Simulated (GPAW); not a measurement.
TiS:

```
Ti S
1.0
     3.60866    0.00000    0.00000
    -1.80433    3.12519    0.00000
     0.00000    0.00000    3.52187
Ti S
1 1
Direct
  0.00000 0.00000 0.00000
  0.66667 0.33333 0.50000
```

The cell comes from a database or a generator and needn't be the stable form of this composition.

Base run:

* Program: GPAW 26.7.0
* Functional: PBEsol
* Potentials or basis: PAW data sets generated in the run's folder for this functional
* Cutoff: 600 eV
* Basis: pw
* k mesh: 6 × 6 × 5
* Occupations: gaussian, width 0.05 eV
* Spin: collinear spin, ferromagnetic start
* Starting moments: [2.0, 0.0] μB
* Hubbard terms: Ti d U = 4 eV

Its results: band gap on the k mesh 0.48 eV, indirect (least direct gap 0.58 eV); pressure -4.6 GPa; net moment 2.00 μB per cell; site moments Ti +1.52; S -0.02 μB; largest force 0.180 eV/Å.

Task: The run is repeated on the same cell with these changes: cycles with the matrix held from 12 to 8. What comes out?

Result: Band gap on the k mesh 0.24 eV, indirect (least direct gap 0.58 eV); pressure -4.6 GPa; net moment 2.00 μB per cell; site moments Ti +1.52; S -0.02 μB; largest force 0.186 eV/Å.

Caveats: the occupation matrix was held by a function in the script for the first cycles and then freed; the end state hangs on it; an odd mesh through Γ misses points on the zone boundary, where band edges often lie.

Run times: of two timed runs behind this (inputs of 2 atoms), the shorter needed 7.7 min of wall time and the longer 11 min, on one thread of Arm Neoverse V2. The hosts were shared, so the times are rough.
